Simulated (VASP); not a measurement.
B9N11: single point with PBE+D3(BJ)

B9N11, a slab with vacuum:

```
B N
1.0
     7.53000    0.00000    0.00000
    -3.76500    6.52117    0.00000
     0.00000    0.00000   12.00000
B N
9 11
Direct
  0.99981 0.99877 0.07280
  0.99979 0.33212 0.07361
  0.99984 0.66545 0.07362
  0.33314 0.99876 0.07360
  0.33314 0.33212 0.07351
  0.33313 0.66547 0.07381
  0.66646 0.99880 0.07350
  0.66649 0.33211 0.07373
  0.66647 0.66545 0.07335
  0.22200 0.10989 0.07315
  0.22203 0.44322 0.07382
  0.22203 0.77657 0.07371
  0.55536 0.10989 0.07372
  0.55537 0.44324 0.07364
  0.55538 0.77656 0.07357
  0.88871 0.10987 0.07308
  0.88870 0.44324 0.07374
  0.88870 0.77659 0.07314
  0.88741 0.00511 0.35576
  0.97110 0.92015 0.34949
```

The cell was built by a generator and needn't be a form met in nature.

```
Program                : VASP 6.6.1
Task                   : single point
Functional             : PBE
Dispersion             : D3(BJ)
Potentials or basis    : VASP PAW PBE potentials, release 64 (B, N)
Cutoff                 : 520 eV
k mesh                 : 1 × 1 × 1
Occupations            : fermi-dirac, width 0.02 eV
Spin                   : no spin polarisation
Dipole correction      : no
Further INCAR settings : LREAL = Auto; ALGO = Normal; EDIFF = 1e-06; NBANDS = 57
```

```
Largest force              : 1.743 eV/Å
Band gap on the k mesh     : 3.77 eV, direct
Dispersion energy per atom : -0.076 eV
```

Forces on the atoms (eV/Å):
```
B    0.001  0.004 -0.015
B    0.002  0.005 -0.001
B    0.003 -0.001  0.003
B    0.003 -0.004  0.000
B    0.001  0.005  0.005
B   -0.003 -0.005  0.001
B   -0.004  0.002 -0.002
B    0.000 -0.001  0.000
B    0.002 -0.004  0.007
N   -0.004 -0.003  0.008
N   -0.002  0.000 -0.003
N   -0.002  0.001 -0.001
N    0.002 -0.001  0.001
N   -0.001 -0.001  0.000
N    0.004  0.005  0.008
N    0.003 -0.004 -0.003
N   -0.001 -0.001  0.004
N   -0.005  0.003 -0.014
N   -1.503  0.875  0.118
N    1.503 -0.876 -0.114
```

Levels at points of the mesh, in eV from the valence-band top:
| k point | band 39 | band 40 | band 41 | band 42 | band 43 | band 44 |
| --- | --- | --- | --- | --- | --- | --- |
| (0.00, 0.00, 0.00) | -1.35 | 0.00 | 0.00 | 3.77 | 3.79 | 4.62 |

It took 2.6 min on 1 thread of AMD EPYC 7571, on a shared host, peak memory 0.51 GiB.

Caveat: the standard files for N, O and F lose accuracy on very short bonds. A hybrid or GW would open this gap; PBE tends to underestimate it.
